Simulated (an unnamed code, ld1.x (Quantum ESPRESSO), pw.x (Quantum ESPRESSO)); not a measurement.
Equation-of-state test of one ultrasoft potential (In)

- Element: indium
- Generator: ld1.x (Quantum ESPRESSO) 7.5
- Type: ultrasoft
- Functional: PBE
- Relativity: scalar-relativistic
- Frozen core: [Ar] 3d10
- Valence charge: 21
- Reference configuration: 4s2 4p6 4d10 5s2 5p1
- Partial waves: 4s (bound): rcut 1.45, rcutus 1.75 bohr; 5s (bound): rcut 1.45, rcutus 1.75 bohr; 4p (bound): rcut 1.40, rcutus 1.65 bohr; 5p (bound): rcut 1.40, rcutus 1.65 bohr; 4d (bound): rcut 1.35, rcutus 1.50 bohr; 4d channel at 0.25 Ry: rcut 1.35, rcutus 1.50 bohr
- Local potential: all-electron potential smoothed inside 1.20 bohr (lloc = -1)
- Core correction: a·sin(br)/r model core inside 1.10 bohr
- Augmentation charge: PSQ, inside the norm-conserving radii

Atomic tests: configuration tests: test run stopped at test 4 of 7 (negative rho); lowest eigenvalue of the overlap operator: -0.27 (p channel); it is negative, so in a basis up to 400 Ry S is not positive definite; density cutoff estimated by the generator: 245 Ry.

Crystal test: diamond In in pw.x 7.5, no spin, 8³ k-points, Fermi–Dirac smearing 0.01 Ry, cutoffs 120/900 Ry. The lattice is a test structure that the element need not adopt, and mesh and smearing are coarse.

pw.x input:

```
&control
  calculation='scf', prefix='x', pseudo_dir='./', outdir='./tmp', tstress=.true., disk_io='low'
/
&system
  ibrav=0, nat=2, ntyp=1, ecutwfc=120, ecutrho=900, nbnd=32,
  occupations='smearing', smearing='fd', degauss=0.01
/
&electrons
  conv_thr=1e-09, mixing_beta=0.4, electron_maxstep=70
/
ATOMIC_SPECIES
In 1.0 In.UPF
CELL_PARAMETERS angstrom
  0.00000000 3.36912650 3.36912650
  3.36912650 0.00000000 3.36912650
  3.36912650 3.36912650 0.00000000
ATOMIC_POSITIONS crystal
In 0.0000 0.0000 0.0000
In 0.2500 0.2500 0.2500
K_POINTS automatic
8 8 8 0 0 0
```

```bash
pw.x < In.scf.in > In.scf.out
```

Question: How does the run end?

Answer: Failed (cdiaghg: S matrix not positive definite). The atomic test gives a lowest overlap eigenvalue of -0.27 in the p channel. The ghost test of this file was not conclusive. Its overlap operator is not positive definite. Atomic configuration tests: test run stopped at test 4 of 7 (negative rho). The log shows:

```
Message from routine setup:
     using ibrav=0 with symmetry is DISCOURAGED, use correct ibrav instead
     lattice parameter (alat)  =       9.0039  a.u.
     unit-cell volume          =     516.1531 (a.u.)^3
     number of electrons       =        42.00
     number of Kohn-Sham states=           32
     kinetic-energy cutoff     =     120.0000  Ry
     charge density cutoff     =     900.0000  Ry
     scf convergence threshold =      1.0E-09
     Exchange-correlation= PBE
     number of k points=    29  Fermi-Dirac smearing, width (Ry)=  0.0100
     iteration #  1     ecut=   120.00 Ry     beta= 0.40
     Error in routine cdiaghg (103):
     S matrix not positive definite
```
